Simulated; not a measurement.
Level of theory: DFT PBE, scalar-relativistic, plane waves, PAW. Settings: cutoff 420 eV, Γ-centred meshes spaced at most about 0.3 Å⁻¹, and about 0.25 Å⁻¹ or finer for metals (2π included), Gaussian smearing. No spin polarisation.

All energies are static (0 K, no zero-point motion).

Question: Order these relaxed structures of BiSe4 by energy, lowest first, with the energy over the lowest of them.
A.

```
CELL_PARAMETERS angstrom
-4.25862 4.25862 2.22870
4.25862 -4.25862 2.22870
4.25862 4.25862 -2.22870
ATOMIC_POSITIONS crystal
Bi 0.00000 0.00000 0.00000
Se 0.28624 0.19494 0.48118
Se 0.19494 0.71376 0.90870
Se 0.71376 0.80506 0.51882
Se 0.80506 0.28624 0.09130
```

B.

```
CELL_PARAMETERS angstrom
6.02968 0.00000 0.00000
0.00000 6.02968 0.00000
0.00000 0.00000 7.82034
ATOMIC_POSITIONS crystal
Bi 0.00000 0.00000 0.75000
Bi 0.00000 0.00000 0.25000
Se 0.14717 0.63026 0.50000
Se 0.63026 0.85283 0.50000
Se 0.14717 0.36974 0.00000
Se 0.63026 0.14717 0.00000
Se 0.85283 0.36974 0.50000
Se 0.36974 0.85283 0.00000
Se 0.85283 0.63026 0.00000
Se 0.36974 0.14717 0.50000
```

C.

```
CELL_PARAMETERS angstrom
2.09982 1.21233 8.50833
-2.09982 1.21233 8.50833
0.00000 -2.42467 8.50833
ATOMIC_POSITIONS crystal
Bi 0.00000 0.00000 0.00000
Se 0.59938 0.59938 0.59938
Se 0.40062 0.40062 0.40062
Se 0.18959 0.18959 0.18959
Se 0.81041 0.81041 0.81041
```

D.

```
CELL_PARAMETERS angstrom
2.07209 1.19632 19.19730
-2.07209 1.19632 19.19730
0.00000 -2.39265 19.19730
ATOMIC_POSITIONS crystal
Bi 0.29920 0.29920 0.29920
Bi 0.70080 0.70080 0.70080
Se 0.60498 0.60498 0.60498
Se 0.39502 0.39502 0.39502
Se 0.00000 0.00000 0.00000
Se 0.80475 0.80475 0.80475
Se 0.50000 0.50000 0.50000
Se 0.19525 0.19525 0.19525
Se 0.88236 0.88236 0.88236
Se 0.11764 0.11764 0.11764
```

Answer: B (0 meV/atom), D (31 meV/atom), C (60 meV/atom), A (146 meV/atom). Forms: B P4/mcc; D R-3m; C R-3m; A I4/m. Counting Se atoms around Bi (those within 1.25 times the shortest such distance or 1.15 times the sum of covalent radii, 1.27 where that leaves under three): B has Bi 8; D has Bi 6; C has Bi 6; A has Bi 4. B holds Se–Se pairs (shortest 2.37 Å); A holds Se–Se chains (shortest 2.50 Å) (bonds between like non-metal atoms; other contacts aren't counted). All come from invented guesses.

For metals, differences of a few meV/atom aren't resolved. No dispersion correction is applied, so the spacing and binding between layers, chains or molecules are poorly described (R-3m at 28.6 Å³/atom, R-3m at 26.0 Å³/atom), and this can change margins and order among such cells. These runs have no spin–orbit coupling, which can matter for Bi. In R-3m at 26.0 Å³/atom, I4/m an odd number of electrons in the primitive cell allows no gap without spin; a larger cell or a magnetic state could open one. Cells relaxed within their symmetry can be saddle points. Some candidate types were left out of the draw beforehand, so a known form may be missing.
